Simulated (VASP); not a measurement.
# KMgF₃: convergence, band structure

KMgF₃, Pm-3m (no. 221), 5 atoms in the cell. RPBE; PAW potentials K_sv, Mg, F (PBE set). VASP 6.6.1.

Wanted: band energies at the path's corners within 0.02 eV; gap on the path within 0.01 eV.

What the run is for: bands; Route: KPOINTS_OPT.

Band energies at the path's corners: the two highest filled and two next bands alone, counted from the valence top.

POSCAR:
```
KMgF3
1.0
    3.9859000000      0.0000000000      0.0000000000
    0.0000000000      3.9859000000      0.0000000000
    0.0000000000      0.0000000000      3.9859000000
K Mg F
1 1 3
Direct
    0.5000000000      0.5000000000      0.5000000000
    0.0000000000      0.0000000000      0.0000000000
    0.0000000000      0.0000000000      0.5000000000
    0.0000000000      0.5000000000      0.0000000000
    0.5000000000      0.0000000000      0.0000000000
```

The series start from Plane-wave cutoff (eV): 460; k-point mesh: 5 × 5 × 5; k points a path segment: 12; Precision mode (PREC): Accurate; Aspherical gradient terms in the spheres (LASPH): yes; Electronic threshold (eV): 1e-6. Each series keeps the choices made before it, and each single choice may use up half of a tolerance.

## Plane-wave cutoff (eV)

| Plane-wave cutoff (eV) | Band energies at the path's corners, largest deviation (eV) | Gap on the path (eV) | Time (s) |
|---|---|---|---|
| 320 | 0.146 | 7.752 | 35 |
| 400 | 0.036 | 7.630 | 67 |
| 460 | 0.002 | 7.608 | 54 |
| 520 | 0.004 | 7.605 | 89 |
| 640 (reference) | 0.000 | 7.607 | 128 |

## k-point mesh

| k-point mesh | Band energies at the path's corners, largest deviation (eV) | Gap on the path (eV) | Time (s) |
|---|---|---|---|
| 2 × 2 × 2 | 0.007 | 7.604 | 60 |
| 3 × 3 × 3 | 0.000 | 7.608 | 59 |
| 4 × 4 × 4 | 0.000 | 7.608 | 63 |
| 5 × 5 × 5 | 0.000 | 7.608 | 54 |
| 6 × 6 × 6 | 0.000 | 7.608 | 78 |
| 7 × 7 × 7 | 0.000 | 7.608 | 75 |
| 9 × 9 × 9 (reference) | 0.000 | 7.608 | 91 |

## k points a path segment

| k points a path segment | Band energies at the path's corners, largest deviation (eV) | Gap on the path (eV) | Time (s) |
|---|---|---|---|
| 5 | 0.000 | 7.604 | 29 |
| 8 | 0.000 | 7.604 | 38 |
| 12 | 0.000 | 7.604 | 60 |
| 20 | 0.000 | 7.604 | 80 |
| 32 (reference) | 0.000 | 7.604 | 119 |

## Precision mode (PREC)

| Precision mode (PREC) | Band energies at the path's corners, largest deviation (eV) | Gap on the path (eV) | Time (s) |
|---|---|---|---|
| SingleN | 0.006 | 7.598 | 14 |
| Normal | 0.000 | 7.604 | 17 |
| Accurate (reference) | 0.000 | 7.604 | 29 |

## Aspherical gradient terms in the spheres (LASPH)

| Aspherical gradient terms in the spheres (LASPH) | Band energies at the path's corners, largest deviation (eV) | Gap on the path (eV) | Time (s) |
|---|---|---|---|
| yes | 0.000 | 7.604 | 17 |
| no | 0.003 | 7.602 | 17 |

## Electronic threshold (eV)

| Electronic threshold (eV) | Band energies at the path's corners, largest deviation (eV) | Gap on the path (eV) | Time (s) |
|---|---|---|---|
| 0.001 | 0.006 | 7.604 | 13 |
| 0.0001 | 0.001 | 7.603 | 12 |
| 1e-5 | 0.001 | 7.604 | 13 |
| 1e-6 | 0.000 | 7.604 | 17 |
| 1e-7 (reference) | 0.000 | 7.604 | 19 |

## Question

The rows run from the loosest to the tightest (no order: aspherical gradient terms in the spheres). For each series: choose the loosest value from which every tighter one stays within half of the tolerance; where there is no order, keep the first row unless others stay within half of the tolerance and take at least 30 % less time, and then take the fastest.

## Answer

- Plane-wave cutoff (eV): 460
- k-point mesh: 2 × 2 × 2
- k points a path segment: 5
- Precision mode (PREC): Normal
- Aspherical gradient terms in the spheres (LASPH): yes
- Electronic threshold (eV): 0.001

## All choices together

| Input | Band energies at the path's corners, largest deviation (eV) | Gap on the path (eV) | Time (s) |
|---|---|---|---|
| the program's defaults (naive) | 0.034 | 7.627 | 20 |
| chosen settings | 0.015 | 7.604 | 13 |
| reference settings throughout | 0.000 | 7.607 | 338 |

The tolerance is met.

## The input

INCAR:
```
ALGO = Normal ; EDIFF = 0.001
EFERMI = MIDGAP ; ENCUT = 460
GGA = RP ; GGA_COMPAT = F
ISMEAR = 0 ; LASPH = T
LCHARG = F ; LREAL = F
LWAVE = F ; NBANDS = 31
NELM = 120 ; PREC = Normal
SIGMA = 0.03
```

KPOINTS:
```
Automatic mesh
0
Gamma
  2 2 2
  0 0 0
```

KPOINTS_OPT:
```
path GXMGRX,MR
5
line-mode
reciprocal
 0.0000000000  0.0000000000  0.0000000000  G
 0.0000000000  0.5000000000  0.0000000000  X

 0.0000000000  0.5000000000  0.0000000000  X
 0.5000000000  0.5000000000  0.0000000000  M

 0.5000000000  0.5000000000  0.0000000000  M
 0.0000000000  0.0000000000  0.0000000000  G

 0.0000000000  0.0000000000  0.0000000000  G
 0.5000000000  0.5000000000  0.5000000000  R

 0.5000000000  0.5000000000  0.5000000000  R
 0.0000000000  0.5000000000  0.0000000000  X

 0.5000000000  0.5000000000  0.0000000000  M
 0.5000000000  0.5000000000  0.5000000000  R
```

Commands:
```
cat potpaw_PBE.64/K_sv/POTCAR potpaw_PBE.64/Mg/POTCAR potpaw_PBE.64/F/POTCAR > POTCAR
mpirun -np 1 vasp_std > vasp.out
```

Limits: RPBE gaps are mostly well below measured ones; 5 points a segment give these numbers, but are too few to draw the bands.

The chosen input took VASP 6.6.1 13 s on 1 core (Intel Xeon Platinum 8488C (Sapphire Rapids)), a shared host.

## An input that fails: too few bands

VASP's message: The number of bands is not sufficient to hold all electrons. I am sorry, but this calculation does not make sense. If you want to calculate only selected states, you need to set either EFERMI or EREF. EREF specifies around which energy states are supposed to be calculated. I found NBANDS = 15, NELECT = ….

Changes against the starting input:
```
- NBANDS = 31
- NELM = 120
+ NBANDS = 15
+ NELM = 57
```
